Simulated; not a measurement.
The elements of this relaxed trial crystal are hidden behind letters.

```
lattice vectors (Å)
   4.0457    0.0000    0.0000
  -2.0228    3.5037    0.0000
   0.0000    0.0000   13.2562
fractional positions
X 0.0000 0.0000 0.0937
X 0.0000 0.0000 0.5937
X 0.3333 0.6667 0.3437
X 0.6667 0.3333 0.8437
Z 0.0000 0.0000 0.4066
Z 0.0000 0.0000 0.9066
Z 0.3333 0.6667 0.1560
Z 0.6667 0.3333 0.6560
```

Level of theory: DFT PBE, scalar-relativistic, plane waves, PAW. Settings of the last relaxation (8-atom cell): 420 eV, 12×12×2 k points, Gaussian smearing of 0.02 eV, no spin polarisation.

```
Space group                                : P6_3mc (No. 186)
Conventional cell                          : a = 4.046 Å, c = 13.256 Å
Volume per atom                            : 23.49 Å³
Density                                    : 3.60 g/cm³
Formation energy                           : −0.486 eV/atom
Gap on the 12×12×2 mesh of the 8-atom cell : 1.66 eV
```

Energies are uncorrected and count from the elements' standard states at the same level.

Question: X is a p-block element of period 3 and Z is a p-block element of period 4. Which elements are they?

Answer: X = Al, Z = As, so the formula is AlAs. Density times volume gives a mean mass of 3.60 × 23.49/1.6605 = 50.9 u per atom, and this set has 51.0 u. Around Al on its first site lie 4 As at 2.48 Å; Al on its second site has 4 As at 2.48–2.49 Å; As on its first site has 4 Al at 2.48 Å; 1 more site not described. Other sets within the hints have nearly the same mass, so mass alone doesn't settle it; this one was computed.

Kohn–Sham gaps at this level usually fall short of measured ones. A structure relaxed within its symmetry needn't be a true minimum.

Wall time of the runs with 8 atoms in the input, where recorded: PBE single point, 13 s; PBE cell relaxation (2 runs), 82 s to 2.2 min each. They ran on one thread of Intel Xeon at 2.5 GHz (Skylake/Cascade Lake). Launch command: `dft run input.yaml --threads 1 --pin off --max-ram 2560MiB --backend cpu --events-out ev --progress --plain --runs-dir out`. Each time covers all that its run computed. The hosts were shared with other jobs. The program was a development build.
